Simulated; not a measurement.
**Step by step: SbAs, relaxation of cell and atoms**

Method: DFT, PBE, PAW with the program's default frozen-core files, scalar-relativistic.

Command: `dft run input.yaml --threads 1 --pin off --max-ram 2048MiB --backend cpu --events-out ev --progress --plain --runs-dir out` The run took 2.6 min on 1 thread of Arm Neoverse N1, on a shared host.

```yaml
crystal:
  lattice:
    - [3.5464329643, 0.0, 0.0]
    - [-1.7732164822, 3.0713010399, 0.0]
    - [0.0, 0.0, 3.475504305]
  atoms:
    - { symbol: Sb, position: [0.0, 0.0, 0.0] }
    - { symbol: As, position: [0.3333333333, 0.6666666667, 0.5] }
kpoints:
  mp_grid: { grid: [13, 13, 12] }
scf:
  occupations: { method: fermi_dirac, width: 0.03 }
hamiltonian:
  xc: pbe
  pseudopotentials: { kind: paw }
output:
  forces: true
  stress: true
relax:
  f_tol: 0.005
  max_steps: 80
  cell: {}
```

No spin–orbit coupling, which matters for the heavy atoms here.

The cell is built from the WC type as a first guess.

The cutoff is 420 eV; energies and pressures of the walk include the program's estimate of the Pulay term.

Each frame lists the cell vectors (Å), then Cartesian positions (Å); symmetry keeps all forces zero. Free energies count from the first step, -11339.2392 eV.

The walk took 9 evaluations in all; steps that aren't listed are left out.

Step 1: E = 0.0 meV, P = 33.81 GPa

```
cell 3.5464 0.0000 0.0000 -1.7732 3.0713 0.0000 0.0000 0.0000 3.4755
Sb    0.0000    0.0000    0.0000
As    0.0000    2.0475    1.7378
```

Step 2:

```
cell 3.6726 0.0000 0.0000 -1.8363 3.1806 0.0000 0.0000 0.0000 3.6413
Sb    0.0000    0.0000    0.0000
As    0.0000    2.1204    1.8206
```

Step 3: E = -964.0 meV, P = 4.56 GPa

```
cell 3.8429 0.0000 0.0000 -1.9215 3.3281 0.0000 0.0000 0.0000 3.6999
Sb    0.0000    0.0000    0.0000
As    0.0000    2.2187    1.8499
```

Step 4: E = -996.2 meV, P = -1.40 GPa

```
cell 3.9034 0.0000 0.0000 -1.9517 3.3805 0.0000 0.0000 0.0000 3.8565
Sb    0.0000    0.0000    0.0000
As    0.0000    2.2536    1.9282
```

Step 5: E = -1003.1 meV, P = -0.14 GPa

```
cell 3.9067 0.0000 0.0000 -1.9533 3.3833 0.0000 0.0000 0.0000 3.7948
Sb    0.0000    0.0000    0.0000
As    0.0000    2.2555    1.8974
```

Step 6: E = -1003.2 meV, P = 0.00 GPa

```
cell 3.9003 0.0000 0.0000 -1.9502 3.3778 0.0000 0.0000 0.0000 3.7974
Sb    0.0000    0.0000    0.0000
As    0.0000    2.2518    1.8987
```

Step 7: E = -1012.0 meV, P = 0.36 GPa (the cell of the step before, solved again on a basis chosen afresh, hence the jump)

Task: Give the energy, pressure of step 2.

Result: E = -698.4 meV, P = 15.09 GPa
```
Sb    0.0000    0.0000    0.0000
As    0.0000    2.1204    1.8206
```

Task: How does the relaxation end?

Result: It converges, with a = 3.910 Å, b = 3.910 Å, c = 3.799 Å, α = 90.00°, β = 90.00°, γ = 120.00° (conventional cell, space group P-6m2). The last solve (on a basis chosen afresh for the final cell, so its energy is not quite comparable) gives E = -1012.4 meV, P = 0.04 GPa:
```
cell 3.9099 0.0000 0.0000 -1.9550 3.3861 0.0000 0.0000 0.0000 3.7993
Sb    0.0000    0.0000    0.0000
As    0.0000    2.2574    1.8997
```
